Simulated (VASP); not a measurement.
AlAs (zincblende): one r²SCAN relaxation of cell and atoms in two programs

Start cell

```cif
data_structure
_symmetry_space_group_name_H-M 'P 1'
_symmetry_Int_Tables_number 1
_cell_length_a 4.0505
_cell_length_b 4.0505
_cell_length_c 4.0505
_cell_angle_alpha 60.000
_cell_angle_beta 60.000
_cell_angle_gamma 60.000
_cell_volume 46.99
loop_
_atom_site_label
_atom_site_type_symbol
_atom_site_fract_x
_atom_site_fract_y
_atom_site_fract_z
_atom_site_occupancy
Al1 Al 0.00000 0.00000 0.00000 1
As1 As 0.25000 0.25000 0.25000 1
```

Datasets and cutoffs are each program's own. VASP's cell holds 8 valence electrons and the unnamed code's 18.

Cutoffs: 600 eV in VASP, 500 eV in the unnamed code. k meshes: 8×8×8 and 8×8×8.

```csv
,VASP,unnamed code
relaxed cell vector lengths,"4.014, 4.014, 4.014 Å","4.015, 4.015, 4.015 Å"
relaxed cell volume,45.72 Å³,45.76 Å³
```
